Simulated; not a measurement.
# Property card for NaS

Theory: DFT PBE, scalar-relativistic, plane waves, PAW.

Cutoff 420 eV; k points 16×16×16 on the computed 2-atom cell (Γ-centred); Gaussian smearing, width 0.10 eV; no spin polarisation.

The structure is relaxed at this level of theory with its symmetry kept, and needn't be the ground state of this composition.

```cif
data_structure
_symmetry_space_group_name_H-M 'P 1'
_symmetry_Int_Tables_number 1
_cell_length_a 4.4927
_cell_length_b 4.4927
_cell_length_c 4.4927
_cell_angle_alpha 60.000
_cell_angle_beta 60.000
_cell_angle_gamma 60.000
_cell_volume 64.12
loop_
_atom_site_label
_atom_site_type_symbol
_atom_site_fract_x
_atom_site_fract_y
_atom_site_fract_z
_atom_site_occupancy
Na1 Na 0.00000 0.00000 0.00000 1
S1 S 0.25000 0.25000 0.25000 1
```

(1) Formation energy from the elements' standard states (uncorrected)?

(2) Kohn–Sham band gap?

(3) Density of states at the Fermi level?

(4) Orbital (Löwdin) character within 0.5 eV of the Fermi level?

(5) Bader charge by site (e)?

Spin polarisation was left out, and a magnetic state may lie lower.

## Answers

(1) -0.092 eV/atom.

(2) none (metal).

(3) 8.9 states/eV per cell.

(4) S 3p 98 %.

(5) Na (1 in the cell) 0.83, S (1 in the cell) -0.83.

Another cell of NaS relaxed alike, in I-4m2, lies 0.46 eV/atom lower, so this cell isn't the stable form at this level.

The cell was found from a structure generator's guess, not taken from experiment. Löwdin shares on free-atom orbitals overweight diffuse shells.

Wall times with 2 atoms in the input, where recorded: PBE single point, 36 s; PBE cell relaxation (2 runs), 40 s to 3.7 min each. They ran on one thread of Arm Neoverse V2. Launch command: `dft run input.yaml --threads 1 --pin off --max-ram 2048MiB --backend cpu --events-out ev --progress --plain --runs-dir out`. Each time covers all that its run computed. The hosts were shared with other jobs. The program was a development build.
